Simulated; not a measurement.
Input and output for CaHg (CsCl type): DFT, PBE, PAW with the program's default frozen-core files, scalar-relativistic. This run: cell and atoms relaxed.

The start is a guessed cell of a prototype that needn't be stable.

Command: `dft run input.yaml --threads 1 --pin off --max-ram 2048MiB --backend cpu --events-out ev --progress --plain --runs-dir out` It took 19 s on 1 thread of Arm Neoverse V1, on a shared host, peak memory 0.36 GiB.

```yaml
crystal:
  lattice:
    - [4.0555254562, 0.0, 0.0]
    - [0.0, 4.0555254562, 0.0]
    - [0.0, 0.0, 4.0555254562]
  atoms:
    - { symbol: Ca, position: [0.0, 0.0, 0.0] }
    - { symbol: Hg, position: [0.5, 0.5, 0.5] }
kpoints:
  mp_grid: { grid: [10, 10, 10] }
scf:
  occupations: { method: fermi_dirac, width: 0.05 }
hamiltonian:
  xc: pbe
  pseudopotentials: { kind: paw }
output:
  forces: true
  stress: true
relax:
  f_tol: 0.005
  max_steps: 50
  cell: {}
```

Output:

```
Engine: dft
Pseudopotentials: kind: paw
Pseudopotential: Ca, paw, valence charge 10, recommended cutoff 420 eV (normal), Ca.paw
Pseudopotential: Hg, paw, valence charge 20, recommended cutoff 420 eV (normal), Hg.paw
Functional definition: PBE
  parameter kappa = 0.804
  parameter beta = 0.06672455060314922
  exchange = pbe_x(kappa = kappa, mu = beta*pi^2/3)
  correlation = pbe_c(beta = beta)
Crystal: 2 atoms, lattice volume = 66.702 Å³
Basis set: ecut = 420 eV, 1309 PW (Γ), exchange–correlation on 60×60×60 points (8 copies of the dense FFT grid, shifted against one another)
Bands: 19, of which v1, the nominal top of the filled ones, is band 15 counted from 1 (14 counted from 0)
Symmetry: 48 space group operations
Space group: Pm-3m (ITA 221), of the structure as read, at distance tolerance 4.1e-5 Å
k-points: 56 of 1000
Non-local potential: Ca, projectors of the file, l = 0: 3, l = 1: 2, l = 2: 2
Non-local potential: Hg, projectors of the file, l = 0: 3, l = 1: 2, l = 2: 2, l = 3: 1
PAW form: soft (Blöchl's): semilocal exchange-correlation on the pseudo side does not see the compensation charge
PAW one-centre angular grid: Ca, 110 points (default); XC on 64 Gauss nodes
PAW one-centre angular grid: Hg, 590 points (default); XC on 64 Gauss nodes
Initial density: superposition of atomic densities (neutral atoms: chi_scale 0, normalization atom), corrected by the library's trained network
Initial wavefunctions: pseudopotential atomic-orbital guess
Functional: x = pbe(κ = 0.804, μ = 0.2195149727645171), c = pbe(β = 0.06672455060314922)
SCF iter   1: F=—  HF=-15631.252096 eV  |F-HF|=—  |Δ(HF+E_count)|=         —  Δρ=1.56e-3  dr2=3.49e-3  ethr=1.77e-3  ⟨swp⟩=6.1  Hψ=5294  notcnv=0
preconditioner: auto → Kerker (q_TF=auto, 2.388 Å⁻¹)  [metal: Δε(μ)=0.030 eV  Ē_g=7.745 eV  σ=0.050 eV  W_gap=0.14  n_scr=18 (ndim 8)  ℏωp=17.0 eV  f_vac=0.000  D(μ)=1.61/eV (n_scr^D=6)]
SCF iter   2: F=—  HF=-15631.251984 eV  |F-HF|=—  |Δ(HF+E_count)|=   1.12e-4  Δρ=6.75e-4  dr2=8.38e-4  ethr=1.16e-5  ⟨swp⟩=2.1  Hψ=1883  notcnv=0
SCF iter   3: F=—  HF=-15631.251949 eV  |F-HF|=—  |Δ(HF+E_count)|=   3.54e-5  Δρ=3.37e-4  dr2=1.90e-4  ethr=2.79e-6  ⟨swp⟩=2.1  Hψ=1285  notcnv=0
SCF iter   4: F=—  HF=-15631.251919 eV  |F-HF|=—  |Δ(HF+E_count)|=   2.97e-5  Δρ=7.41e-5  dr2=3.98e-6  ethr=6.35e-7  ⟨swp⟩=2.4  Hψ=1376  notcnv=0
SCF iter   5: F=—  HF=-15631.251924 eV  |F-HF|=—  |Δ(HF+E_count)|=   5.16e-6  Δρ=2.23e-5  dr2=5.23e-7  ethr=1.33e-8  ⟨swp⟩=2.0  Hψ=1460  notcnv=0
SCF iter   6: F=-15631.251924 eV  HF=-15631.251924 eV  |F-HF|=1.32e-9  |Δ(HF+E_count)|=   6.28e-8  Δρ=4.26e-6  dr2=1.48e-8  ethr=3.33e-10  ⟨swp⟩=4.8  Hψ=3652  notcnv=0
SCF 1 converged in 6 iterations: F = -15631.251924 eV  dr2 = 1.48e-8
  greatest PAW one-centre occupation: 1.000 electrons in one spin orbital (limit 2), on the Hg atom at site 1 (counted from 0), in its partial waves of l = 0
relax step   1: F+E_penalty+E_count = -15631.25192419 eV  Δ(F+E_penalty+E_count) = +0.000e0 eV  max|allowed force component| = 7.514e-29 eV/Å  Δτ_max = 0.0000 Å  P = -4.388 GPa  Ω = 66.702 Å³  (6 SCF iters, dr2 threshold 1.00e-7 eV, accepted)
Crystal: 2 atoms, lattice volume = 59.626 Å³
Basis set: ecut = 420 eV, 1189 PW (Γ), exchange–correlation on 60×60×60 points (8 copies of the dense FFT grid, shifted against one another)
Initial density: handed on by an earlier stage of this run
Initial wavefunctions: those handed on with the density
iter 1 solved again at ethr=3.47e-4 eV; its pass at ethr=3.10e-3 eV (dr2=1.04e-1 eV) is discarded
SCF iter   1: F=—  HF=-15631.446967 eV  |F-HF|=—  |Δ(HF+E_count)|=         —  Δρ=8.66e-3  dr2=1.08e-1  ethr=3.47e-4  ⟨swp⟩=1.0  Hψ=6084  notcnv=0
preconditioner: auto → Kerker (q_TF=auto, 2.433 Å⁻¹)  [metal: Δε(μ)=0.017 eV  Ē_g=7.603 eV  σ=0.050 eV  W_gap=0.09  n_scr=18 (ndim 8)  ℏωp=18.0 eV  f_vac=0.000  D(μ)=1.51/eV (n_scr^D=6)]
SCF iter   2: F=—  HF=-15631.421048 eV  |F-HF|=—  |Δ(HF+E_count)|=   2.59e-2  Δρ=4.24e-3  dr2=3.11e-2  ethr=3.47e-4  ⟨swp⟩=2.7  Hψ=1618  notcnv=0
SCF iter   3: F=—  HF=-15631.410523 eV  |F-HF|=—  |Δ(HF+E_count)|=   1.05e-2  Δρ=1.54e-3  dr2=3.21e-3  ethr=1.04e-4  ⟨swp⟩=2.1  Hψ=1731  notcnv=0  defer=2
SCF iter   4: F=—  HF=-15631.409441 eV  |F-HF|=—  |Δ(HF+E_count)|=   1.08e-3  Δρ=3.83e-4  dr2=1.12e-4  ethr=1.07e-5  ⟨swp⟩=2.3  Hψ=1409  notcnv=0  defer=2
SCF iter   5: F=—  HF=-15631.409439 eV  |F-HF|=—  |Δ(HF+E_count)|=   1.81e-6  Δρ=1.39e-4  dr2=1.22e-5  ethr=3.73e-7  ⟨swp⟩=2.2  Hψ=1573  notcnv=0  defer=2
SCF iter   6: F=—  HF=-15631.409439 eV  |F-HF|=—  |Δ(HF+E_count)|=   3.88e-7  Δρ=2.64e-5  dr2=4.57e-7  ethr=4.08e-8  ⟨swp⟩=2.0  Hψ=1460  notcnv=0  defer=2
SCF iter   7: F=-15631.409439 eV  HF=-15631.409439 eV  |F-HF|=3.78e-9  |Δ(HF+E_count)|=   2.67e-7  Δρ=9.60e-6  dr2=5.78e-8  ethr=6.67e-10  ⟨swp⟩=4.2  Hψ=3513  notcnv=0
SCF 2 converged in 7 iterations: F = -15631.409439 eV  dr2 = 5.78e-8
relax step   2: F+E_penalty+E_count = -15631.40943932 eV  Δ(F+E_penalty+E_count) = -1.575e-1 eV  max|allowed force component| = 6.327e-30 eV/Å  Δτ_max = 0.0000 Å  P = -2.445 GPa  Ω = 59.626 Å³  energy of the carried Pulay correction = +1.096e-3 eV  (7 SCF iters, dr2 threshold 2.00e-7 eV, accepted)
Crystal: 2 atoms, lattice volume = 52.622 Å³
Basis set: ecut = 420 eV, 1021 PW (Γ), exchange–correlation on 60×60×60 points (8 copies of the dense FFT grid, shifted against one another)
iter 1 solved again at ethr=4.52e-4 eV; its pass at ethr=3.10e-3 eV (dr2=1.35e-1 eV) is discarded
SCF iter   1: F=—  HF=-15631.487255 eV  |F-HF|=—  |Δ(HF+E_count)|=         —  Δρ=1.08e-2  dr2=1.40e-1  ethr=4.52e-4  ⟨swp⟩=1.0  Hψ=6101  notcnv=0
preconditioner: auto → Kerker (q_TF=auto, 2.484 Å⁻¹)  [metal: Δε(μ)=0.006 eV  Ē_g=13.121 eV  σ=0.050 eV  W_gap=0.03  n_scr=18 (ndim 8)  ℏωp=22.9 eV  f_vac=0.000  D(μ)=1.16/eV (n_scr^D=6)]
SCF iter   2: F=—  HF=-15631.453096 eV  |F-HF|=—  |Δ(HF+E_count)|=   3.42e-2  Δρ=5.22e-3  dr2=3.83e-2  ethr=4.52e-4  ⟨swp⟩=2.7  Hψ=1642  notcnv=0
SCF iter   3: F=—  HF=-15631.440208 eV  |F-HF|=—  |Δ(HF+E_count)|=   1.29e-2  Δρ=1.91e-3  dr2=3.84e-3  ethr=1.28e-4  ⟨swp⟩=2.0  Hψ=1714  notcnv=0  defer=3
[... lines left out ...]
SCF 5 converged in 5 iterations: F = -15631.449671 eV  dr2 = 3.49e-9
relax step   5: F+E_penalty+E_count = -15631.44967119 eV  Δ(F+E_penalty+E_count) = -4.698e-5 eV  max|allowed force component| = 4.194e-29 eV/Å  Δτ_max = 0.0000 Å  P = -0.003 GPa  Ω = 54.867 Å³  energy of the carried Pulay correction = +1.905e-3 eV  (5 SCF iters, dr2 threshold 1.42e-8 eV, accepted)
Basis set: ecut = 420 eV, 1045 PW (Γ), exchange–correlation on 54×54×54 points (8 copies of the dense FFT grid, shifted against one another)
Initial wavefunctions: pseudopotential atomic-orbital guess (no wavefunctions were taken with the density)
iter 1 solved again at ethr=2.23e-7 eV; its pass at ethr=3.10e-3 eV (dr2=6.70e-5 eV) is discarded
SCF iter   1: F=—  HF=-15631.447919 eV  |F-HF|=—  |Δ(HF+E_count)|=         —  Δρ=3.49e-4  dr2=1.03e-5  ethr=2.23e-7  ⟨swp⟩=3.0  Hψ=8075  notcnv=0
preconditioner: auto → Kerker (q_TF=auto, 2.467 Å⁻¹)  [metal: Δε(μ)=0.010 eV  Ē_g=8.300 eV  σ=0.050 eV  W_gap=0.05  n_scr=18 (ndim 8)  ℏωp=18.8 eV  f_vac=0.000  D(μ)=1.33/eV (n_scr^D=6)]
SCF iter   2: F=—  HF=-15631.447924 eV  |F-HF|=—  |Δ(HF+E_count)|=   4.88e-6  Δρ=1.80e-4  dr2=2.56e-6  ethr=3.45e-8  ⟨swp⟩=2.6  Hψ=1896  notcnv=0
SCF iter   3: F=—  HF=-15631.447925 eV  |F-HF|=—  |Δ(HF+E_count)|=   1.16e-6  Δρ=2.34e-5  dr2=5.14e-8  ethr=8.54e-9  ⟨swp⟩=2.0  Hψ=1454  notcnv=0
SCF iter   4: F=—  HF=-15631.447925 eV  |F-HF|=—  |Δ(HF+E_count)|=   7.16e-8  Δρ=1.89e-6  dr2=1.23e-9  ethr=1.71e-10  ⟨swp⟩=2.0  Hψ=1461  notcnv=0
SCF iter   5: F=—  HF=-15631.447925 eV  |F-HF|=—  |Δ(HF+E_count)|=  4.46e-10  Δρ=3.06e-7  dr2=1.07e-10  ethr=4.10e-12  ⟨swp⟩=2.2  Hψ=1833  notcnv=0
SCF iter   6: F=-15631.447925 eV  HF=-15631.447925 eV  |F-HF|=5.46e-12  |Δ(HF+E_count)|=  7.28e-12  Δρ=1.15e-7  dr2=1.83e-11  ethr=1.00e-12  ⟨swp⟩=5.4  Hψ=4222  notcnv=0
SCF 6 converged in 6 iterations: F = -15631.447925 eV  dr2 = 1.83e-11
relax step   6: F+E_penalty+E_count = -15631.44792495 eV  Δ(F+E_penalty+E_count) = +1.746e-3 eV  max|allowed force component| = 3.346e-29 eV/Å  Δτ_max = 0.0000 Å  P = -0.015 GPa  Ω = 54.867 Å³  stress off target by 1.53e-2 GPa  SCF on the basis re-selected at this cell (its energy is not comparable with the rows above)  (6 SCF iters)
basis re-selected at this cell: Δ(F+E_penalty+E_count) = +1.746e-3 eV, ΔP = -0.012 GPa vs the last step (what re-selecting the basis moved, of the pressure what is left beyond the Pulay correction that the steps carried, after the strain that the cell walked since its last selection, with what the two solves' SCF thresholds leave and, on support functions, any second-order correction that the steps lacked; it is no measure of the basis error at this ecutwfc). The dense FFT grid was sized anew with the basis: this SCF ran on 27×27×27 points, the steps before it on 30×30×30, so part of this shift can come from that change (see relax.cell in the input reference). This SCF's stress stands 1.53e-2 GPa from its target on what of the cell is left free (relax.cell.stress_tol is 5.00e-2 GPa) and its largest allowed force component is 3.35e-29 eV/Å (relax.f_tol is 5.00e-3 eV/Å): within both
SCF converged after 6 iterations
Free energy (F): -15631.447925 eV
Harris-Foulkes:  -15631.447925 eV  (|F-HF|=5.46e-12)
Internal energy: -15631.437348 eV  (E = F + TS)
E sigma→0 (E₀):  -15631.442636 eV
Entropy (-TS):   -0.010577 eV (-5.289 meV/atom)
Fermi energy:    10.474863 eV
--- Per-component energies (eV) ---
  E_band       = -595.316552
  E_kinetic    = 881.644459
  E_local      = -3710.514461  (includes V_loc(G=0)·N_el)
  E_nonlocal   = 133.799262
  E_hartree    = 1519.700113
  E_xc         = -358.521398
  E_vxc        = -434.614239  (∫ρ·V_xc dr)
  E_paw        = -10801.786745  (= ΣΔE_a)
  E_vpaw       = -505.032848  (= ΣTr[D̂ρ^β])
  E_aug_tail   = 0.000907  (compensation charges beyond the density's cutoff)
  E_ewald      = -3295.759484
  E_smearing   = -0.010577  (= −TS)
  E_closure    = -0.000000  (closes the sum)
  Σ components = -15631.447925   (vs F -15631.447925, Δ=0.00e0)
--- Forces (eV/Å), atoms counted from 1 ---
  atom   1  Ca     0.00000000     0.00000000    -0.00000000
  atom   2  Hg     0.00000000    -0.00000000    -0.00000000
  max |Σ_I F_I| component: 6.77e-29 eV/Å
--- Stress (GPa, compression-positive) ---
       -0.015307       0.000000      -0.000000
        0.000000      -0.015307      -0.000000
       -0.000000      -0.000000      -0.015307
  P = ⅓ Tr σ = -0.0153 GPa (-0.153 kbar)
--- Relaxed structure (5 steps of the walk, 5 accepted, 1 SCFs on fresh bases) ---
  F+E_penalty+E_count = -15631.44792495 eV   max|allowed force component| = 3.346e-29 eV/Å   (the final SCF, on the basis selected at the relaxed cell)
  cell:  # Å, volume = 54.8674 Å³
    - [3.799894454627259, -2.078399398317892e-33, -1.0191379289049124e-33]
    - [-2.078399398317892e-33, 3.799894454627259, 0.0]
    - [8.024708101613481e-36, 0.0, 3.799894454627259]
  atoms:
    - { symbol: Ca, position: [-3.5616777009076455e-35, 6.925484418418736e-36, 7.914839335286339e-36] }
    - { symbol: Hg, position: [0.49999999999999994, 0.49999999999999994, 0.49999999999999994] }
```

Next run, as changes to the input before:

```diff
   lattice:
-    - [4.0555254562, 0.0, 0.0]
-    - [0.0, 4.0555254562, 0.0]
-    - [0.0, 0.0, 4.0555254562]
+    - [3.7998944546, 0.0, 0.0]
+    - [0.0, 3.7998944546, 0.0]
+    - [0.0, 0.0, 3.7998944546]
   atoms:
   stress: true
-relax:
-  f_tol: 0.005
-  max_steps: 50
-  cell: {}
+  eigenvalues: true
+  efg: { contact_densities: true }
+  populations: true
+  bader: true
+  dos: { projected: true, de: 0.2, e_range: [-14, 8] }
+  write_density: true
+  write_potential: true
+  elf: true
+  volumetric_format: npy
```

Results part of the output:

```
SCF 1 converged in 7 iterations: F = -15631.447925 eV  dr2 = 4.36e-9
  greatest PAW one-centre occupation: 1.000 electrons in one spin orbital (limit 2), on the Hg atom at site 1 (counted from 0), in its partial waves of l = 0
SCF converged after 7 iterations
Free energy (F): -15631.447925 eV
Harris-Foulkes:  -15631.447925 eV  (|F-HF|=2.43e-9)
Internal energy: -15631.437348 eV  (E = F + TS)
E sigma→0 (E₀):  -15631.442636 eV
Entropy (-TS):   -0.010577 eV (-5.289 meV/atom)
Fermi energy:    10.474857 eV
--- Per-component energies (eV) ---
  E_band       = -595.317627
  E_kinetic    = 881.644767
  E_local      = -3710.516892  (includes V_loc(G=0)·N_el)
  E_nonlocal   = 133.799605
  E_hartree    = 1519.702251
  E_xc         = -358.521426
  E_vxc        = -434.614271  (∫ρ·V_xc dr)
  E_paw        = -10801.787075  (= ΣΔE_a)
  E_vpaw       = -505.032811  (= ΣTr[D̂ρ^β])
  E_aug_tail   = 0.000907  (compensation charges beyond the density's cutoff)
  E_ewald      = -3295.759484
  E_smearing   = -0.010577  (= −TS)
  E_closure    = 0.000000  (closes the sum)
  Σ components = -15631.447925   (vs F -15631.447925, Δ=0.00e0)
--- Forces (eV/Å), atoms counted from 1 ---
  atom   1  Ca    -0.00000000     0.00000000     0.00000000
  atom   2  Hg     0.00000000     0.00000000    -0.00000000
  max |Σ_I F_I| component: 7.55e-29 eV/Å
--- Stress (GPa, compression-positive) ---
       -0.015291       0.000000       0.000000
        0.000000      -0.015291       0.000000
        0.000000       0.000000      -0.015291
  P = ⅓ Tr σ = -0.0153 GPa (-0.153 kbar)
--- PAW observables at the nuclei: V_zz in 10²¹ V/m², potentials from the cell's mean, atoms counted from 1 ---
  atom   1  Ca V_zz =    +0.000000   η = 0.0000   by run symmetry: forbidden
            electrostatic potential = -2217.011193 V   contact ρ = 41257.195800 e/Å³
  atom   2  Hg V_zz =    +0.000000   η = 0.0000   by run symmetry: forbidden
            electrostatic potential = -16789.514602 V   contact ρ = 14129626.706642 e/Å³
--- Band table (eV; the first three rows and the last of 56) ---
  k-point 0: bands = ["-104.6637", "-53.0777", "-53.0777", "-53.0777", "-30.8980", "-11.8649", "-11.8649", "-11.8649", "3.1836", "3.1836", "3.4137", "3.6298", "3.6298", "3.6298", "12.3123", "12.3123", "14.8537", "14.8537", "14.8537"]
  k-point 1: bands = ["-104.6637", "-53.0779", "-53.0777", "-53.0777", "-30.8973", "-11.8759", "-11.8641", "-11.8641", "3.1913", "3.2158", "3.5347", "3.6177", "3.6177", "3.6330", "12.0839", "12.3087", "14.1749", "14.1749", "14.4185"]
  k-point 2: bands = ["-104.6637", "-53.0783", "-53.0777", "-53.0777", "-30.8955", "-11.9045", "-11.8621", "-11.8621", "3.2116", "3.2842", "3.5863", "3.5863", "3.6413", "3.9098", "11.1528", "12.2990", "13.6030", "13.6030", "14.1977"]
  k-point 55: bands = ["-104.6637", "-53.0791", "-53.0791", "-53.0791", "-30.8771", "-11.9491", "-11.9491", "-11.9491", "3.3076", "3.3076", "3.3076", "3.9173", "3.9173", "8.7311", "9.9500", "9.9500", "9.9500", "15.4640", "15.4640"]
--- Löwdin populations: 2 sites ---
  site symbol       q [e]
     0     Ca      9.2081
     1     Hg     19.6833
  spilling = 0.036953 (of n_electrons = 30.000000)
--- Bader charges: 2 sites ---
  site symbol  charge [e]  shift [e]
     0     Ca      1.2938     0.0000
     1     Hg     -1.2938     0.0000
  estimated error of the sums over rays = 1.4e-4 e
```

Spin–orbit coupling is left out, which matters for the heavy atoms.
